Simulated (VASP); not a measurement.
## Si4H3C: relaxation of the atoms with LDA

The system is Si4H3C, a slab with vacuum.

```
Si C H
1.0
     3.84030    0.00000    0.00000
     1.92015    3.32579    0.00000
     0.00000    0.00000   26.69067
Si C H
8 2 6
Direct
  0.00000 0.00000 0.69090
  0.33333 0.33333 0.66153
  0.33333 0.33333 0.57342
  0.66667 0.66667 0.54405
  0.66667 0.66667 0.45595
  0.00000 0.00000 0.42658
  0.00000 0.00000 0.33847
  0.33333 0.33333 0.30910
  0.00000 0.00000 0.76134
  0.33333 0.33333 0.23866
  0.15485 0.15485 0.77520
  0.69030 0.15485 0.77520
  0.15485 0.69030 0.77520
  0.17848 0.17848 0.22480
  0.64303 0.17848 0.22480
  0.17848 0.64303 0.22480
```

* Program: VASP 6.6.1
* Task: relaxation of the atoms
* Functional: LDA
* Potentials or basis: VASP PAW LDA potentials, release 64 (Si, C, H)
* Cutoff: 450 eV
* k mesh: 6 × 6 × 1
* Occupations: fermi-dirac, width 0.05 eV
* Spin: no spin polarisation
* Further INCAR settings: ALGO = Normal; EDIFF = 1e-06; IBRION = 2; EDIFFG = -0.01; NSW = 40

- Energy gained by relaxing: 2.2 meV/atom
- Ionic steps: 13
- Largest force after relaxing: 0.007 eV/Å
- Band gap on the k mesh: 0.75 eV, indirect (least direct gap 1.47 eV)

Forces in eV/Å, atoms in the order of the input:
```
Si   0.000  0.000  0.000
Si   0.000  0.000 -0.003
Si   0.000  0.000 -0.002
Si   0.000  0.000  0.007
Si   0.000  0.000 -0.007
Si   0.000  0.000  0.002
Si   0.000  0.000  0.003
Si   0.000  0.000  0.000
C    0.000  0.000 -0.006
C    0.000  0.000  0.006
H    0.001  0.001 -0.003
H   -0.001  0.001 -0.003
H    0.000 -0.001 -0.003
H   -0.001 -0.001  0.003
H    0.001 -0.001  0.003
H    0.000  0.001  0.003
```

The path:
```
step  energy change (eV)  largest force (eV/Å)  pressure (GPa)
   1              0.0000                0.4693           -0.20
   2             -0.0224                0.1939           -0.61
   3             -0.0224                0.1919           -0.60
   4             -0.0304                0.1974           -0.50
   5             -0.0304                0.1959           -0.50
   6             -0.0346                0.0940           -0.46
   7             -0.0346                0.0948           -0.47
   8             -0.0355                0.0238           -0.46
   9             -0.0355                0.0293           -0.46
  10             -0.0357                0.0261           -0.50
  11             -0.0357                0.0239           -0.49
  12             -0.0357                0.0255           -0.49
  13             -0.0357                0.0068           -0.49
```

Final structure:
```xyz
16
Lattice="3.8403 0.0000 0.0000 1.9201 3.3258 0.0000 0.0000 0.0000 26.6907" Properties=species:S:1:pos:R:3 pbc="T T T"
Si    0.0000    0.0000   18.4067
Si    1.9201    1.1086   17.6233
Si    1.9201    1.1086   15.2863
Si    3.8403    2.2172   14.5149
Si    3.8403    2.2172   12.1758
Si    0.0000    0.0000   11.4044
Si    0.0000    0.0000    9.0674
Si    1.9201    1.1086    8.2839
C     0.0000    0.0000   20.3096
C     1.9201    1.1086    6.3811
H     0.8884    0.5129   20.7117
H     2.9519    0.5129   20.7117
H     1.9201    2.3000   20.7117
H     1.0318    0.5957    5.9790
H     2.8085    0.5957    5.9790
H     1.9201    2.1344    5.9790
```

Levels at points of the mesh, in eV from the valence-band top:
| k point | band 19 | band 20 | band 21 | band 22 | band 23 | band 24 | band 25 | band 26 | band 27 | band 28 |
| --- | --- | --- | --- | --- | --- | --- | --- | --- | --- | --- |
| (0.00, 0.00, 0.00) | -0.72 | -0.29 | -0.29 | 0.00 | 0.00 | 1.47 | 1.50 | 1.89 | 2.29 | 2.86 |
| (0.50, 0.00, 0.00) | -2.66 | -2.20 | -1.66 | -1.64 | -1.23 | 0.75 | 1.13 | 1.37 | 1.71 | 1.95 |

Wall time 4.4 min on 1 thread of AMD EPYC 9R45 96-Core Processor (Zen 5), on a shared host, peak memory 0.3 GiB.

Caveat: the cutoff is under 1.25 times the usual one of these potentials, so pressure, stress and relaxed cells hold a basis-set (Pulay) error. Expect the measured gap to be larger: semilocal functionals such as LDA lack the derivative discontinuity.
